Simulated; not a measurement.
The calculation used DFT PBE, scalar-relativistic, plane waves, PAW. Cutoff 420 eV, Γ-centred meshes of about 0.25 Å⁻¹ or finer for metals and 0.3 Å⁻¹ for insulators (2π included), Gaussian smearing. No spin polarisation.

Temperature and zero-point effects are left out.

Compare these two cells of BiSbS₄, each relaxed at this level.

A.

```
CELL_PARAMETERS angstrom
3.81758 0.00000 0.00000
-1.90879 3.30612 0.00000
0.00000 0.00000 12.98055
ATOMIC_POSITIONS crystal
Sb 0.00000 0.00000 0.50000
Bi 0.00000 0.00000 0.00000
S 0.66667 0.33333 0.61667
S 0.66667 0.33333 0.12660
S 0.33333 0.66667 0.87340
S 0.33333 0.66667 0.38333
```

B.

```
CELL_PARAMETERS angstrom
-3.26403 3.26403 4.90439
3.26403 -3.26403 4.90439
3.26403 3.26403 -4.90439
ATOMIC_POSITIONS crystal
Sb 0.00000 0.00000 0.00000
Bi 0.25000 0.75000 0.50000
S 0.07299 0.10427 0.43399
S 0.67028 0.63900 0.56601
S 0.36100 0.92701 0.03128
S 0.89573 0.32972 0.96872
```

Question: Which form is favoured at zero pressure, and by what margin per atom?

Answer: A is lower, by 14 meV/atom. A has Sb and Bi ordered on cadmium iodide sites, space group P-3m1 (No. 164), 27.3 Å³/atom and no gap on its mesh; B has space group I-4 (No. 82), 34.8 Å³/atom and a gap of 1.46 eV. Counting S atoms around Bi and Sb (those within 1.25 times the shortest such distance or 1.15 times the sum of covalent radii, 1.27 where that leaves under three), A has Bi 6, Sb 6 and B has Bi 4, Sb 4. In A, Sb is surrounded by 6 S at 2.67 Å; Bi has 6 S at 2.75 Å; S on its first site has 3 Sb at 2.67 Å; 1 more site not described. In B, around Sb lie 4 S at 2.37 Å; around Bi lie 4 S at 2.74 Å; around S lie 1 Sb at 2.37 Å and 1 Bi at 2.74 Å. Both come from trial cells of a structure search, whose lowest cell (P2/m, 29.1 Å³/atom) lies 66 meV/atom below the lower of the two.

The k mesh leaves some 4 meV/atom of noise in the energy of each metallic cell. Weakly bound directions are ill-defined at this level, which has no dispersion term (P-3m1), and this can change margins and order among such cells. Spin–orbit coupling, which can matter for Bi and Sb, is left out. Kohn–Sham gaps at this level usually fall short of measured ones. The missing spin–orbit coupling can work the other way here. Cells relaxed within their symmetry can be saddle points. Some structure types and database cells were kept out of the candidates from the start, so a known form may be missing.

Cost: 3 of the runs behind this (PBE cell relaxation; inputs of 6 atoms) needed 77 s to 4.8 min of wall time each, on one thread of AMD EPYC (Zen 3). Launch command: `dft run input.yaml --threads 1 --pin off --max-ram 2560MiB --backend cpu --events-out ev --progress --plain --runs-dir out`. The hosts were shared, and the program was a development build.
